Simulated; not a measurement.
**KLuS2: a short molecular-dynamics run**

What does KLuS2 do over 40 steps of 2 fs under a Langevin thermostat and barostat at 100 K and 0 GPa? The cell is a distorted structure of 16 atoms, taken as it stands, without a relaxation.

Method: DFT PBE, plane waves, PAW, scalar-relativistic, no spin polarisation.

## 1. The structure to begin with

The cell holds 16 atoms (K4Lu4S8): a = 6.677 Å, b = 7.692 Å, c = 7.441 Å, α = 90.32°, β = 72.47°, γ = 90.19°.

As a file:

```
CELL_PARAMETERS angstrom
5.78810 3.32923 0.00752
-3.85664 6.65484 -0.01842
1.94481 1.09903 7.09826
ATOMIC_POSITIONS crystal
Lu 0.99469 0.25577 0.50737
Lu 0.99284 0.75957 0.51073
Lu 0.50577 0.00377 0.50969
Lu 0.49188 0.48899 0.50287
K 0.98812 0.00547 0.01108
K 0.99616 0.49513 0.01171
K 0.51808 0.24620 0.97869
K 0.50250 0.73768 0.00177
S 0.26569 0.24933 0.70122
S 0.25385 0.74099 0.70227
S 0.77739 0.00556 0.66940
S 0.76142 0.49251 0.71161
S 0.23127 0.99803 0.29305
S 0.22936 0.49119 0.31001
S 0.73356 0.27232 0.29528
S 0.73998 0.73563 0.27958
```

## 2. Dynamics

input.yaml reads:

```yaml
crystal:
  lattice:
    - [5.788095, 3.329229, 0.007522]
    - [-3.85664, 6.654838, -0.018422]
    - [1.944811, 1.099026, 7.098258]
  atoms:
    - { symbol: Lu, position: [0.994695, 0.255775, 0.507366] }
    - { symbol: Lu, position: [0.992838, 0.759574, 0.510727] }
    - { symbol: Lu, position: [0.505768, 0.003767, 0.50969] }
    - { symbol: Lu, position: [0.491879, 0.488991, 0.502869] }
    - { symbol: K, position: [0.988124, 0.005468, 0.011078] }
    - { symbol: K, position: [0.996164, 0.495131, 0.011708] }
    - { symbol: K, position: [0.518081, 0.246199, 0.97869] }
    - { symbol: K, position: [0.5025, 0.737676, 0.001769] }
    - { symbol: S, position: [0.265692, 0.249327, 0.701221] }
    - { symbol: S, position: [0.253853, 0.740994, 0.702274] }
    - { symbol: S, position: [0.777392, 0.005559, 0.669404] }
    - { symbol: S, position: [0.761419, 0.49251, 0.71161] }
    - { symbol: S, position: [0.231268, 0.998029, 0.293054] }
    - { symbol: S, position: [0.229355, 0.491189, 0.310011] }
    - { symbol: S, position: [0.73356, 0.272324, 0.295282] }
    - { symbol: S, position: [0.739983, 0.735628, 0.279578] }
kpoints:
  mp_grid: { grid: [3, 2, 2] }
magnetization:
  spin_polarized: false
scf:
  occupations: { method: cold, width: 0.15 }
hamiltonian:
  pseudopotentials: { kind: paw }
  xc: pbe
basis:
  ecutwfc: 420
md:
  timestep: 2.0
  n_steps: 40
  ensemble: npt_langevin
  temperature: 100.0
  initial_velocities: maxwell_boltzmann
  seed: 164647
  pressure: 0.0
```

Command:

```
$ dft run input.yaml --threads 2 --pin off --max-ram 2560MiB --backend cpu --events-out ev --progress --plain --runs-dir out
```

Q: Predict the outcome of this session. Wanted: temperature, first and last step; temperature, second half; potential energy, second half; largest change of the conserved energy; volume, first and last step; mean square displacement, second half.

**Answer**, as computed:

| quantity | value |
| --- | --- |
| length | 40 steps of 2 fs |
| temperature, first and last step | 94 and 135 K |
| temperature, second half | mean 222 K, from 135 to 289 K |
| potential energy, second half | -70 meV/atom from the start |
| largest change of the conserved energy | 0.26 meV/atom |
| volume, first and last step | 22.78 and 25.49 Å³/atom |
| mean square displacement, second half | S 0.049, K 0.031, Lu 0.011 Å² |

Against a set 100 K the second half averages 222 K, going from 288 to 135 K over that half. The conserved energy strays from its start by at most 0.26 meV/atom, 0.9 % of the mean kinetic energy, which is good for a step of 2 fs. No atom gets farther than 0.37 Å from its start, with the drift of the whole removed, against a typical distance of 2.6 Å between sites at the start. The volume changes by +11.9 % from first to last step, and is still moving at the end, so it is no equilibrium value. A run of 80 fs with 16 atoms shows the motion but fixes no equilibrium value.

Run time: the run behind this (16 atoms in its input) took 25 min (wall time) on 2 threads (processor not recorded). The program was a development build.
